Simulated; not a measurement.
Theory: DFT PBE, scalar-relativistic, plane waves, PAW. Settings: cutoff 420 eV, Γ-centred meshes spaced at most about 0.3 Å⁻¹, and about 0.25 Å⁻¹ or finer for metals (2π included), Gaussian smearing. No spin polarisation.

Temperature and zero-point effects are left out.

Two forms of Ta5Cu were relaxed alike.

A.

```xyz
12
Lattice="1.6912 -2.2825 0.0000 1.6912 2.2825 0.0000 0.0000 0.0000 27.0023" Properties=species:S:1:pos:R:3 pbc="T T T"
Ta    1.6912    1.1412    5.2573
Ta    1.6912   -1.1412    2.9533
Ta    1.6912   -1.1412   12.3216
Ta    1.6912    1.1412    9.9686
Ta    1.6912   -1.1412    7.6145
Ta    1.6912   -1.1412   21.7450
Ta    1.6912    1.1412   24.0490
Ta    1.6912    1.1412   14.6807
Ta    1.6912    1.1412   19.3878
Ta    1.6912   -1.1412   17.0337
Cu    1.6912    1.1412    0.8959
Cu    1.6912   -1.1412   26.1064
```

B.

```xyz
6
Lattice="3.3217 0.0000 0.0000 0.0000 3.3217 0.0000 0.0000 0.0000 9.3896" Properties=species:S:1:pos:R:3 pbc="T T T"
Ta    1.6609    1.6609    1.4582
Ta    0.0000    0.0000    3.0481
Ta    1.6609    1.6609    4.6948
Ta    1.6609    1.6609    7.9314
Ta    0.0000    0.0000    6.3415
Cu    0.0000    0.0000    0.0000
```

Task: Which would you expect to be lower, and how large is the difference?

Result: They are level within the accuracy (5 meV/atom apart, with A the lower in these runs). A has Ta and Cu ordered on bcc sites, space group Cmme (No. 67), 17.4 Å³/atom and no gap on its mesh; B has Ta and Cu ordered on bcc sites, space group P4/mmm (No. 123), 17.3 Å³/atom and no gap. Counting all near atoms (those within 1.25 times the shortest distance at each site; a plus sign parts nearer from farther groups; a slash parts the counts of unlike sites), A has Ta 12/8+6, Cu 12 and B has Ta 14/8+6/9+5, Cu 8+6. Even the lower one lies +0.05 eV/atom against the reference forms of the elements (uncorrected), so neither is stable at this level. In A, Ta on its first site has 8 Ta at 2.84–2.90 Å and 6 Ta at 3.24–3.38 Å; around Ta on its second site lie 2 Cu at 2.66 Å, 6 Ta at 2.84–2.86 Å, 2 Cu at 3.07 Å and 4 Ta at 3.24–3.38 Å; Cu has 2 Cu at 2.46 Å, 2 Ta at 2.66 Å, 6 Cu at 2.84–2.90 Å and 2 Ta at 3.07 Å; 3 more sites not described. In B, Ta on a site of symmetry 4mm is surrounded by 4 Cu at 2.76 Å, 5 Ta at 2.84–2.92 Å and 5 Ta at 3.24–3.32 Å; Ta on a second site of symmetry 4mm has 8 Ta at 2.84–2.87 Å, 1 Cu at 3.05 Å and 5 Ta at 3.29–3.32 Å; Cu has 8 Ta at 2.76 Å, 2 Ta at 3.05 Å and 4 Cu at 3.32 Å; 1 more site not described. Both come from invented guesses. The lowest form computed isn't among them: it has space group P4/nmm (No. 129), 17.3 Å³/atom and lies 33 meV/atom below the best shown.

The k mesh leaves some 4 meV/atom of noise in the energy of each metallic cell. These runs have no spin–orbit coupling, which can matter for Ta. Cells relaxed within their symmetry can be saddle points. Some candidate types were left out of the draw beforehand, so a known form may be missing.
